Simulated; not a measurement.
A trial structure of Hf2Fe was built thus: random cell by space group and Wyckoff sites (P4/mmm, No. 123). Lengths were set from tabulated atomic sizes, so they are only a guess.

```
Hf Fe
1.0
     4.45288    0.00000    0.00000
     0.00000    4.45288    0.00000
     0.00000    0.00000    2.82146
Hf Fe
2 1
Cartesian
  0.0000 2.2264 1.4107
  2.2264 0.0000 1.4107
  0.0000 0.0000 1.4107
```

These are results of DFT PBE, scalar-relativistic, plane waves, PAW, not measurements. Cutoff 420 eV, Gaussian smearing, Γ-centred meshes. Cell and atoms relax first on a coarse mesh and then on a finer one. In between, the cell is made exact in the group found at 0.06 Å. In metals the finer mesh still leaves noise of several meV/atom or more. The steps can't lower the symmetry of their start. Collinear spin, starting moments Fe 4.0 μB; they died out on the coarse mesh, so the last step has no spin.

A guess keeps its type if space group and coordination stay and the shape of the cell changes little (axis ratios within about 15 %, angles within 6°); the volume may change.

**Question.** Does this structure survive the relaxation?

**Answer.** It keeps its type. The symmetry stays P4/mmm (No. 123). The volume per atom grows by 17.5 %, from 18.6 to 21.9 Å³. The shortest distance goes from 2.23 Å (Hf–Fe) to 2.38 Å (Hf–Fe). The ratio c/a of the conventional cell changes by a factor of 0.96. Counting neighbours within 15 % of an atom's shortest distance, the start has Fe 4, Hf 2 and the end Fe 4, Hf 2.

The zero of energy is the elements' standard structures at the same level; no fitted shifts are applied.

**Question.** At what energy does it end?

**Answer.** +0.90 eV/atom. It can't be a ground state, since the elements alone are lower.

The last run used a 10×10×16 mesh (in the run's order of axes) for its 3-atom cell and Gaussian smearing of 0.10 eV. These runs have no spin–orbit coupling, which can matter for Hf. Trial moments died out on the coarse mesh, so the last step has no spin; another magnetic start might hold. A later test with randomly moved atoms led to a structure 804 meV/atom lower, so this end is a saddle point or a shallow minimum.

Wall times with 3 atoms in the input, where recorded: PBE single point, 5 s; PBE cell relaxation (2 runs), 23 to 50 s each. They ran on one thread of AMD EPYC 9R45 (Zen 5). Launch command: `dft run input.yaml --threads 1 --pin off --max-ram 2560MiB --backend cpu --events-out ev --progress --plain --runs-dir out`. The times give a sense of scale, and aren't a controlled comparison. The hosts were shared, and the program was a development build.
